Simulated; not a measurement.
Start of a relaxation of ZnCd3Te4:

```
CELL_PARAMETERS angstrom
4.30028 0.00000 0.00000
0.00000 4.30028 0.00000
0.00000 0.00000 12.16303
ATOMIC_POSITIONS crystal
Zn 0.00000 0.00000 0.00000
Cd 0.50000 0.50000 0.25000
Cd 0.00000 0.00000 0.50000
Cd 0.50000 0.50000 0.75000
Te 0.00000 0.00000 0.25000
Te 0.50000 0.50000 0.50000
Te 0.00000 0.00000 0.75000
Te 0.50000 0.50000 0.00000
```

Computed with DFT PBE, scalar-relativistic, plane waves, PAW. Cutoff 420 eV, Gaussian smearing, Γ-centred meshes. Cell and atoms relax on a converged mesh. In metals the finer mesh still leaves noise of several meV/atom or more. The steps can't lower the symmetry of their start. No spin polarisation.

A guess keeps its type if space group and coordination stay and the shape of the cell changes little (axis ratios within about 15 %, angles within 6°); the volume may change.

Q: Does it keep its structure type, or change into something else?

A: It keeps its type. The symmetry stays P4/mmm (No. 123). The volume per atom shrinks by 1.6 %, from 28.1 to 27.7 Å³. The shortest distance goes from 3.04 Å (Cd–Te and Zn–Te) to 2.87 Å (Zn–Te). The ratio c/a of the conventional cell changes by a factor of 1.00. Counting neighbours within 15 % of an atom's shortest distance, the start has Cd 6, Te 6, Zn 6 and the end Cd 6, Te 6, Zn 6.

Energies over the elements count from the elements' standard structures at the same level, with no fitted energy shifts.

Q: At what energy does it end?

A: −0.24 eV/atom.

The last run used a 10×10×4 mesh (in the run's order of axes) for its 8-atom cell and Gaussian smearing of 0.10 eV. Spin–orbit coupling, which can matter for Te, is left out. The reference form of Te is held partly by dispersion forces, which this level lacks. A structure relaxed within its symmetry needn't be a true minimum. Another cell of ZnCd3Te4 relaxed alike, in P-4m2, lies 215 meV/atom lower, so this cell isn't the stable form at this level.

Wall time of the runs with 8 atoms in the input, where recorded: PBE single point, 23 s; PBE cell relaxation (2 runs), 5.2 to 10 min each. They ran on one thread of Intel Xeon at 2.5 GHz (Skylake/Cascade Lake). Launch command: `dft run input.yaml --threads 1 --pin off --max-ram 2560MiB --backend cpu --events-out ev --progress --plain --runs-dir out`. Each time covers all that its run computed. The hosts were shared, so the times are rough. The program was a development build.
